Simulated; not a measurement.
Level of theory: DFT PBE, scalar-relativistic, plane waves, PAW. All cells share a 420 eV cutoff and Γ-centred k meshes spaced about 0.3 Å⁻¹ or finer (0.25 for metals, 2π included). These runs have no spin polarisation.

Temperature and zero-point effects are left out.

Two relaxed structures of Cd2ReGe2Se:

A.

```xyz
6
Lattice="4.2361 0.0000 0.0000 0.0000 4.2361 0.0000 0.0000 0.0000 7.2113" Properties=species:S:1:pos:R:3 pbc="T T T"
Cd    2.1180    2.1180    4.6599
Cd    0.0000    0.0000    2.9549
Re    0.0000    0.0000    5.7116
Ge    2.1180    0.0000    6.9603
Ge    0.0000    2.1180    6.9603
Se    2.1180    2.1180    1.5980
```

B.

```xyz
6
Lattice="3.9618 0.0000 0.0000 -1.9809 3.4310 0.0000 0.0000 0.0000 9.5332" Properties=species:S:1:pos:R:3 pbc="T T T"
Cd    0.0000    0.0000    3.0136
Cd    0.0000    0.0000    6.5196
Re    0.0000    0.0000    0.0000
Ge    0.0000    2.2873    1.2308
Ge    0.0000    2.2873    8.3024
Se    0.0000    2.2873    4.7666
```

**Question.** Which is lower in energy, and by how much?

**Answer.** B is lower, by 89 meV/atom. A has space group P4mm (No. 99), 21.6 Å³/atom and no gap on its mesh; B has space group P-6m2 (No. 187), 21.6 Å³/atom and no gap. Counting Ge or Se atoms around Cd and Re (for each partner element, those within 1.25 times its shortest distance or 1.15 times the sum of covalent radii, where it is the nearest in units of that sum or under 1.3; the shortest distance is added where it is long for a bond; a slash parts the counts of unlike sites), A has Cd 4 from 3.3 Å/5, Re 4 and B has Cd 6, Re 6. B holds Ge–Ge pairs (shortest 2.46 Å); in A the shortest Ge–Ge distance is 3.00 Å. Even the lower one lies +0.14 eV/atom against the reference forms of the elements (uncorrected), so neither is stable at this level. Both come from trial cells of a structure search, whose lowest cell (P-6m2, 21.3 Å³/atom) lies 43 meV/atom below the lower of the two.

These runs have no spin–orbit coupling, which can matter for Re. Trial moments fell under 0.15 μB along the way in P4mm and P-6m2; another start might hold them. Cells relaxed within their symmetry can be saddle points. Some types were kept out of the candidates beforehand, so the set may lack a known form.

Time and hardware: 5 of the runs behind this (PBE cell relaxation; inputs of 6 atoms) took 2.1 to 5 min of wall time each (median 3.7 min), on one thread of Arm Neoverse V1. Launch command: `dft run input.yaml --threads 1 --pin off --max-ram 2560MiB --backend cpu --events-out ev --progress --plain --runs-dir out`. The hosts were shared with other jobs. The program was a development build.
